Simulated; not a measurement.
# Cutoff convergence: Hf2Ga3

System: Hf2Ga3 (parent space group No. 43, strained and rattled), 10 atoms in the cell.

```
CELL_PARAMETERS angstrom
4.70984 0.01811 2.69712
-4.69068 -0.03927 2.66422
-0.05131 -6.96074 -2.65423
ATOMIC_POSITIONS crystal
Hf 0.09742 0.06128 0.15959
Hf 0.64892 0.32473 0.94058
Hf 0.00590 0.20136 0.66335
Hf 0.26083 0.70974 0.43304
Ga 0.24159 0.59093 0.04612
Ga 0.51734 0.34654 0.56415
Ga 0.72512 0.67845 0.31794
Ga 0.07705 0.75376 0.77033
Ga 0.61392 0.77826 0.82145
Ga 0.70174 0.14558 0.27292
```

These are results of r²SCAN, plane waves, PAW datasets (generated soft set 1) (development build), not measurements.

k-mesh 3×3×2 Γ-centred; Fermi–Dirac smearing of 0.15 eV; no spin polarisation; no spin–orbit coupling.

At 750 eV the pressure at a fixed basis is 0.45 GPa. Another run of the series gave 0.37 GPa at a fixed basis and an energy +5.5 meV/atom from the top run.

Q: Which cutoff did it use?
A. 400 eV
B. 425 eV
C. 275 eV
D. 450 eV
E. 375 eV
F. 560 eV
G. 325 eV
H. 350 eV
I. 500 eV
J. 640 eV
K. 300 eV

A: E. The series:

```
cutoff (eV)  E − E(top) (meV/atom)  pressure at fixed basis (GPa)  corrected pressure (GPa)  rms force change (meV/Å)
        275                  316.8                         -24.70                      0.80                      34.1
        300                   87.0                          -8.10                      0.61                      18.8
        325                   22.0                          -1.75                      0.51                       5.8
        350                    8.0                           0.05                      0.48                       2.2
        375                    5.5                           0.37                      0.47                       1.2
        400                    4.5                           0.37                      0.46                       0.9
        425                    3.5                           0.35                      0.46                       0.6
        450                    2.4                           0.36                      0.47                       0.4
        500                    1.1                           0.42                      0.47                       0.2
        560                    0.6                           0.45                      0.47                       0.2
        640                    0.3                           0.46                      0.47                       0.3
        750                    0.0                           0.45                      0.47                       0.0
```

The k-mesh is coarse, so these values belong to this mesh and can lie far from the converged ones.
